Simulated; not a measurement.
Stability checks on a candidate for Sn₃GeO₈

It was reached by relaxing an invented guess, and it needn't be the stable form of this composition.

All numbers below come from an electronic-structure code, DFT PBE, scalar-relativistic, plane waves, PAW. The final run on the 12-atom cell used 420 eV, a Γ-centred 6×6×6 mesh, 0.02 eV smearing and no spin polarisation.

```yaml
crystal:
  lattice:
    - [4.69337, 0.00000, 0.00000]
    - [0.00000, 5.72000, 0.00000]
    - [-0.11567, 0.00000, 5.18855]
  atoms:
    - { symbol: Sn, position: [0.00000, 0.17487, 0.50000] }
    - { symbol: Sn, position: [0.50000, 0.65802, 0.50000] }
    - { symbol: Sn, position: [0.00000, 0.83456, 0.00000] }
    - { symbol: Ge, position: [0.50000, 0.33968, 0.00000] }
    - { symbol: O, position: [0.72275, 0.38852, 0.69339] }
    - { symbol: O, position: [0.24851, 0.11933, 0.83843] }
    - { symbol: O, position: [0.75149, 0.11933, 0.16157] }
    - { symbol: O, position: [0.27725, 0.38852, 0.30661] }
    - { symbol: O, position: [0.72634, 0.59582, 0.16701] }
    - { symbol: O, position: [0.22397, 0.89277, 0.33522] }
    - { symbol: O, position: [0.77603, 0.89277, 0.66478] }
    - { symbol: O, position: [0.27366, 0.59582, 0.83299] }
```

Energies over the elements count from the elements' standard structures at the same level (O₂ as a molecule), with no fitted energy shifts. The references include grey tin.

Question: These tests were run: energy against the elements; random kick, then relaxation without symmetry; phonons on a 2×1×1 q mesh. What do they show?

Answer:

```
                                         test                                                                                   result
                  energy against the elements                                                                           −1.563 eV/atom
random kick, then relaxation without symmetry                                                                                  returns
                    phonons on a 2×1×1 q mesh  no imaginary mode on the mesh, but the interpolation dips to 7i cm⁻¹ between its points
```

It fails none of these tests. Other phases of the system weren't compared here, so this isn't yet thermodynamic stability.

The kick test ran on a coarse mesh. The run for the phonons used a 6×6×6 k mesh.

Wall times, where recorded: PBE single point (12 atoms), 8.2 s; PBE cell relaxation (2 runs, 12 atoms), 58 to 91 s each; PBE phonon run, 28 min. They ran on 4 threads of Arm Neoverse V2. Launch command: `dft run input.yaml --threads 4 --pin off --max-ram 8192MiB --backend cpu --events-out ev --progress --plain --runs-dir out`. This isn't a like-for-like benchmark. The hosts were shared with other jobs. The program was a development build.
